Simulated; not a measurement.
Theory: DFT PBE, scalar-relativistic, plane waves, PAW. Settings: cutoff 420 eV, Γ-centred meshes spaced at most about 0.3 Å⁻¹, and about 0.25 Å⁻¹ or finer for metals (2π included), Gaussian smearing. No spin polarisation.

These are static total energies at zero pressure.

Two relaxed structures of Sc₄BP₃:

1.

```xyz
8
Lattice="5.4042 0.0000 0.0000 0.0000 3.8555 0.0000 -0.0288 0.0000 6.7056" Properties=species:S:1:pos:R:3 pbc="T T T"
Sc    1.3715    0.0000    4.5609
Sc    4.0040    0.0000    2.1447
Sc    3.9223    1.9278    5.6769
Sc    1.4532    1.9278    1.0287
B     2.7021    0.0000    0.0000
P     0.0000    0.0000    0.0000
P     2.6877    1.9278    3.3528
P    -0.0144    1.9278    3.3528
```

2.

```xyz
8
Lattice="3.7035 0.0000 0.0000 0.0000 3.7035 0.0000 0.0000 0.0000 10.4311" Properties=species:S:1:pos:R:3 pbc="T T T"
Sc    0.0000    0.0000    7.8924
Sc    0.0000    0.0000    2.5387
Sc    1.8518    1.8518    0.0000
Sc    1.8518    1.8518    5.2155
B     0.0000    0.0000    0.0000
P     0.0000    0.0000    5.2155
P     1.8518    1.8518    7.8491
P     1.8518    1.8518    2.5819
```

Question: Which would you expect to be lower, and how large is the difference?

Answer: Cell 1 is lower, by 23 meV/atom. Cell 1 has space group P2/m (No. 10), 17.5 Å³/atom and no gap on its mesh; cell 2 has space group P4/mmm (No. 123), 17.9 Å³/atom and no gap. Counting B or P atoms around Sc (for each partner element, those within 1.25 times its shortest distance or 1.15 times the sum of covalent radii, where it is the nearest in units of that sum or under 1.3), cell 1 and cell 2 both have Sc 6. Both come from invented guesses.

The k mesh leaves some 4 meV/atom of noise in the energy of each metallic cell. Cells relaxed within their symmetry can be saddle points.
